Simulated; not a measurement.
## Mg2CdS3 (Cmc2_1) at 2 levels of theory

One geometry, relaxed with PBE; plane waves with PAW potentials, scalar-relativistic. No spin polarisation. Gaps are the least over mesh and band path; pressure is positive in compression.

```cif
data_structure
_symmetry_space_group_name_H-M 'P 1'
_symmetry_Int_Tables_number 1
_cell_length_a 7.0890
_cell_length_b 7.0890
_cell_length_c 6.6219
_cell_angle_alpha 90.000
_cell_angle_beta 90.000
_cell_angle_gamma 60.000
_cell_volume 288.20
loop_
_atom_site_label
_atom_site_type_symbol
_atom_site_fract_x
_atom_site_fract_y
_atom_site_fract_z
_atom_site_occupancy
Mg1 Mg 0.16605 0.49784 0.50143 1
Mg2 Mg 0.83395 0.50216 0.00143 1
Mg3 Mg 0.49784 0.16605 0.00143 1
Mg4 Mg 0.50216 0.83395 0.50143 1
Cd1 Cd 0.82955 0.17045 0.50197 1
Cd2 Cd 0.17045 0.82955 0.00197 1
S1 S 0.82406 0.17594 0.11354 1
S2 S 0.16718 0.48907 0.12832 1
S3 S 0.83282 0.51093 0.62832 1
S4 S 0.17594 0.82406 0.61354 1
S5 S 0.48907 0.16718 0.62832 1
S6 S 0.51093 0.83282 0.12832 1
```

```csv
level,cutoff (eV),k mesh,gap (eV),pressure (GPa)
PBE,420,6×6×4,2.56,0.0
```

Task: What comes out on the same cell with PBEsol?

Result:
```json
{"level": "PBEsol", "cutoff (eV)": "420", "k mesh": "6×6×4", "gap (eV)": "2.42", "pressure (GPa)": "-1.9"}
```

The structure comes from a proposed guess; another structure or a mixture of phases may lie lower.

Wall time of the runs with 12 atoms in the input, where recorded: PBE cell relaxation (2 runs), 13 to 70 s each; PBEsol single point, 3.7 min; PBE single point, 3.8 min. They ran on one thread of Intel Xeon 6975P-C (Granite Rapids). Each time covers all that its run computed. The hosts were shared with other jobs. The program was a development build.
